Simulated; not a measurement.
**WP (zincblende structure)**

Method: PBE, scalar-relativistic; no spin polarisation; PAW, 420 eV, 12×12×12 k-mesh, Gaussian smearing of 0.05 eV; PAW files: the program's generated set soft_2.

```
CELL_PARAMETERS angstrom
0.00000 2.71105 2.71105
2.71105 0.00000 2.71105
2.71105 2.71105 0.00000
ATOMIC_POSITIONS crystal
W 0.00000 0.00000 0.00000
P 0.25000 0.25000 0.25000
```

This is a trial structure; measured cells of the compound in the Crystallography Open Database are in space group Pnma.

The cell has space group F-43m (read at 0.01 Å). In it the stress is 0.03, 0.03, 0.03, 0.00, 0.00, 0.00 GPa and the largest force component 0.000 eV/Å. Each change below starts from this cell, without further relaxation. Stress is in GPa, positive in compression, in the order xx, yy, zz, yz, xz, xy; energies are counted from the cell above and are free energies with the smearing's entropy, which match forces and stress in a metal.

Task: One atom was moved along a Cartesian axis, and these forces appeared. Which atom, and about how far?
| atom | Fx (eV/Å) | Fy | Fz |
| --- | --- | --- | --- |
| W1 | 0.226 | 0.000 | 0.000 |
| P2 | -0.226 | 0.000 | 0.000 |

Result: Atom 2 (P) is moved by 0.02 Å along x; the energy changes by 2.3 meV per cell. Moving the other atom the opposite way is the same thing.

Task: What happens when atom 1 (W) is moved by 0.08 Å along y?

Result: The energy changes by 36.3 meV per cell, and the force on it along the shift is -0.950 eV/Å (−F/u = 11.87 eV/Å²). Stress: 0.76, -0.27, 0.76, 0.00, 7.57, 0.00.
```
atom  Fx (eV/Å)      Fy     Fz
  W1      0.000  -0.950  0.000
  P2      0.000   0.950  0.000
```
In a harmonic crystal the energy would rise by −½F·u = ½ × 11.87 × 0.08² eV = 38.0 meV, close to the run's value; the rest is anharmonic or numerical.

Task: What stress follows from an engineering strain of 1 % in xy, atoms carried along?

Result: 0.03, 0.03, 0.06, 0.00, 0.00, -0.81 GPa; the energy changes by 1.0 meV per cell.
```tsv
atom	Fx (eV/Å)	Fy	Fz
W1	0.000	0.000	0.238
P2	0.000	0.000	-0.238
```
The change of the stress over the strain gives a clamped-atom stiffness of about 81 GPa for this component.
In a harmonic crystal the energy would rise by V(½Cε² − σ₀ε), with σ₀ the stress of the unstrained cell, = 1.0 meV, which matches.

Task: A single strain component, atoms carried along, gave the stress -1.32, -1.43, -1.43, 0.00, 0.00, 0.00. Which component, and about how large?

Result: An engineering strain of 1 % in xx; the energy changes by 1.6 meV per cell.

Task: All atoms and the cell are disturbed at random:
```
CELL_PARAMETERS angstrom
-0.03582 2.71045 2.70570
2.70426 -0.03687 2.70675
2.69729 2.70453 -0.02990
ATOMIC_POSITIONS crystal
W 0.00635 0.99600 0.98779
P 0.24365 0.25400 0.26221
```
Give the energy change, the stress and the forces.

Result: 32.6 meV per cell; stress -2.12, -1.02, -1.07, -6.95, -2.39, 2.71 GPa.
```tsv
atom	Fx (eV/Å)	Fy	Fz
W1	0.799	0.194	-0.582
P2	-0.799	-0.194	0.582
```

Task: All atoms and the cell are disturbed at random:
```xyz
2
Lattice="-0.0416 2.7370 2.7189 2.6442 -0.0065 2.6839 2.6626 2.7203 -0.0249" Properties=species:S:1:pos:R:3 pbc="T T T"
W     0.0214   -0.0278   -0.0166
P     1.2949    1.3905    1.3610
```
Give the energy change, the stress and the forces.

Result: 1.4 meV per cell; stress 0.75, 0.35, 0.93, 4.10, -3.70, -2.80 GPa.
| atom | Fx (eV/Å) | Fy | Fz |
| --- | --- | --- | --- |
| W1 | -0.412 | 0.221 | 0.242 |
| P2 | 0.412 | -0.221 | -0.242 |

Scalar-relativistic only: spin–orbit splittings of the heavy atoms' levels are missing. The cell is a metal with an odd number of electrons, and spin polarisation wasn't tried.

Time and hardware: 7 timed runs behind this (PBE single point; inputs of 2 atoms) took 4.1 to 19 s of wall time each (median 10 s), on 2 threads of Arm Neoverse V2. Launch command: `dft run input.yaml --threads 2 --pin off --max-ram 2662MiB --backend cpu --events-out ev --progress --plain --runs-dir out`. The hosts were shared with other jobs. The program was a development build.
